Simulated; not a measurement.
Input

```yaml
crystal:
  lattice:
    - [0.0, 1.8844341224, 1.8844341224]
    - [1.8844341224, 0.0, 1.8844341224]
    - [1.8844341224, 1.8844341224, 0.0]
  atoms:
    - { symbol: Cu, position: [0.0, 0.0, 0.0] }
hamiltonian:
  xc: pbe
  pseudopotentials:
    kind: paw
    paw:
      Cu: "pseudopotentials/Cu.paw"
basis:
  ecutwfc: 420
  fft_grid_basis: typed
kpoints:
  mp_grid: { grid: [24, 24, 24], shift: [0, 0, 0] }
magnetization:
  spin_polarized: false
scf:
  occupations: { method: fermi_dirac, width: 0.1 }
output:
  stress: true
```

and its output:

```
Engine: dft, x86_64-unknown-linux-gnu
Pseudopotentials: kind: paw
Pseudopotential: Cu, paw, valence charge 19, recommended cutoff 420 eV (normal) 
Functional definition: PBE
  parameter kappa = 0.804
  parameter beta = 0.06672455060314922
  exchange = pbe_x(kappa = kappa, mu = beta*pi^2/3)
  correlation = pbe_c(beta = beta)
Crystal: 1 atoms, lattice volume = 13.384 Å³
Basis set: ecut = 420 eV, 259 PW (Γ)
Bands: 14, of which v1, the nominal top of the filled ones, is band 10 counted from 1 (9 counted from 0)
Symmetry: 48 space group operations
Space group: Fm-3m (ITA 225), of the structure as read, at distance tolerance 2.4e-5 Å
k-points: 413 of 13824
Non-local potential: Cu, projectors of the file, l = 0: 3, l = 1: 2, l = 2: 3, l = 3: 1
PAW form: soft (Blöchl's): semilocal exchange-correlation on the pseudo side does not see the compensation charge
PAW one-centre angular grid: Cu, 590 points (default); XC on 64 Gauss nodes
Initial density: superposition of atomic densities (neutral atoms: chi_scale 0, normalization atom), corrected by the library's trained network
Initial wavefunctions: pseudopotential atomic-orbital guess
Functional: x = pbe(κ = 0.804, μ = 0.2195149727645171), c = pbe(β = 0.06672455060314922)
SCF iter   1: F=—  HF=-6625.120002 eV  |F-HF|=—  |Δ(HF+E_count)|=         —  Δρ=1.20e-3  dr2=9.62e-5  ethr=1.77e-3  ⟨swp⟩=5.3  Hψ=28488  notcnv=0
SCF iter   2: F=—  HF=-6625.120074 eV  |F-HF|=—  |Δ(HF+E_count)|=   7.19e-5  Δρ=3.86e-4  dr2=6.64e-6  ethr=5.06e-7  ⟨swp⟩=2.3  Hψ=13164  notcnv=0
SCF iter   3: F=—  HF=-6625.120082 eV  |F-HF|=—  |Δ(HF+E_count)|=   7.96e-6  Δρ=1.82e-4  dr2=1.40e-6  ethr=3.50e-8  ⟨swp⟩=2.3  Hψ=7607  notcnv=0
iter 4 did not close the SCF: its close was put off for the readings that it lacked (scf_convergence_deferred on its scf_iter line)
SCF iter   4: F=-6625.120084 eV  HF=-6625.120084 eV  |F-HF|=1.92e-8  |Δ(HF+E_count)|=   2.51e-6  Δρ=1.34e-5  dr2=5.43e-9  ethr=7.39e-9  ⟨swp⟩=2.2  Hψ=7551  notcnv=0
iter 5 did not close the SCF: its close was put off for the readings that it lacked (scf_convergence_deferred on its scf_iter line)
SCF iter   5: F=-6625.120084 eV  HF=-6625.120084 eV  |F-HF|=1.18e-11  |Δ(HF+E_count)|=   2.29e-8  Δρ=3.19e-7  dr2=3.10e-12  ethr=2.86e-11  ⟨swp⟩=2.0  Hψ=8147  notcnv=0
SCF iter   6: F=-6625.120084 eV  HF=-6625.120084 eV  |F-HF|=9.09e-13  |Δ(HF+E_count)|=  9.09e-13  Δρ=5.30e-8  dr2=2.11e-13  ethr=1.00e-12  ⟨swp⟩=1.5  Hψ=13593  notcnv=0
SCF 1 converged in 6 iterations: F = -6625.120084 eV  dr2 = 2.11e-13
SCF converged after 6 iterations
Free energy (F): -6625.120084 eV
Harris-Foulkes:  -6625.120084 eV  (|F-HF|=9.09e-13)
Internal energy: -6625.110152 eV  (E = F + TS)
E sigma→0 (E₀):  -6625.115118 eV
Entropy (-TS):   -0.009932 eV (-9.932 meV/atom)
Fermi energy:    14.250819 eV
--- Per-component energies (eV) ---
  E_band       = -401.342159
  E_kinetic    = 298.552091
  E_local      = -4278.197960  (includes V_loc(G=0)·N_el)
  E_nonlocal   = 391.519737
  E_hartree    = 1878.027361
  E_xc         = -88.514433
  E_vxc        = -114.146801  (∫ρ·V_xc dr)
  E_paw        = -1664.624900  (= ΣΔE_a)
  E_vpaw       = -455.124165  (= ΣTr[D̂ρ^β])
  E_aug_tail   = 0.000253  (compensation charges beyond the density's cutoff)
  E_ewald      = -3161.872302
  E_smearing   = -0.009932  (= −TS)
  E_closure    = 0.000000  (closes the sum)
  Σ components = -6625.120084   (vs F -6625.120084, Δ=0.00e0)
--- Stress (GPa, compression-positive) ---
      -11.946018       0.000000       0.000000
       -0.000000     -11.946018      -0.000000
        0.000000       0.000000     -11.946018
  P = ⅓ Tr σ = -11.9460 GPa (-119.460 kbar)
```

Cost: the PBE equation of state behind this took 6.7 s of wall time on one thread (processor not recorded). The program was a development build.
